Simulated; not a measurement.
Method: DFT PBE, scalar-relativistic, plane waves, PAW. All cells share a 420 eV cutoff and Γ-centred k meshes spaced at most about 0.3 Å⁻¹ (about 0.25 or finer for metals, 2π included). No spin polarisation.

These are static total energies at zero pressure.

Two forms of HfH₃Cl were relaxed alike.

1.

```cif
data_structure
_symmetry_space_group_name_H-M 'P-3m1'
_symmetry_Int_Tables_number 164
_cell_length_a 3.4389
_cell_length_b 3.4389
_cell_length_c 11.9879
_cell_angle_alpha 90.000
_cell_angle_beta 90.000
_cell_angle_gamma 120.000
_cell_volume 122.77
loop_
_atom_site_label
_atom_site_type_symbol
_atom_site_symmetry_multiplicity
_atom_site_Wyckoff_symbol
_atom_site_fract_x
_atom_site_fract_y
_atom_site_fract_z
_atom_site_occupancy
Hf1 Hf 2 d 0.33333 0.66667 0.13993 1
H1 H 2 d 0.33333 0.66667 0.95992 1
H2 H 2 d 0.33333 0.66667 0.80481 1
H3 H 2 c 0.00000 0.00000 0.86970 1
Cl1 Cl 2 d 0.33333 0.66667 0.33542 1
```

2.

```cif
data_structure
_symmetry_space_group_name_H-M 'P1'
_symmetry_Int_Tables_number 1
_cell_length_a 3.1622
_cell_length_b 3.7299
_cell_length_c 6.8691
_cell_angle_alpha 99.794
_cell_angle_beta 97.763
_cell_angle_gamma 90.012
_cell_volume 79.08
loop_
_atom_site_label
_atom_site_type_symbol
_atom_site_symmetry_multiplicity
_atom_site_Wyckoff_symbol
_atom_site_fract_x
_atom_site_fract_y
_atom_site_fract_z
_atom_site_occupancy
Hf1 Hf 1 a 0.99988 0.98777 0.10149 1
H1 H 1 a 0.03231 0.52286 0.21187 1
H2 H 1 a 0.55489 0.96409 0.28891 1
H3 H 1 a 0.49509 0.26778 0.08501 1
Cl1 Cl 1 a 0.41783 0.69750 0.82271 1
```

Question: Which form is favoured at zero pressure, and by what margin per atom?

Answer: Cell 1 is lower, by 48 meV/atom. Cell 1 has space group P-3m1 (No. 164), 12.3 Å³/atom and no gap on its mesh; cell 2 has space group P1 (No. 1), 15.8 Å³/atom and a gap of 1.98 eV. Counting Cl or H atoms around Hf (for each partner element, those within 1.25 times its shortest distance or 1.15 times the sum of covalent radii, where it is the nearest in units of that sum or under 1.3; a plus sign parts groups by distance over the sum of covalent radii), cell 1 has Hf 1+10 and cell 2 has Hf 8. In cell 1, Hf has 7 H at 1.99–2.16 Å, 3 H at 2.32 Å and 1 Cl at 2.34 Å; H on its first site is surrounded by 1 H at 1.86 Å, 1 Hf at 2.16 Å, 6 H at 2.21–2.26 Å and 3 Hf at 2.32 Å; Cl is surrounded by 1 Hf at 2.34 Å and 3 H at 2.60 Å; 2 more sites not described. In cell 2, Hf has 6 H at 1.91–2.04 Å, 2 Cl at 2.56 Å, 2 H at 3.10 Å and 2 Hf at 3.16 Å; H on its first site has 2 H at 1.97 Å, 2 Hf at 2.00–2.01 Å and 2 H at 2.28 Å; Cl is surrounded by 2 H at 2.53–2.60 Å and 2 Hf at 2.56 Å; 2 more sites not described. Both come from invented guesses.

Weakly bound directions are ill-defined at this level, which has no dispersion term (P-3m1, P1), and this can change margins and order among such cells. These runs have no spin–orbit coupling, which can matter for Hf. Kohn–Sham gaps at this level usually fall short of measured ones. With hydrogen, zero-point motion can shift such differences by 10 meV/atom or more. Cells relaxed within their symmetry can be saddle points.
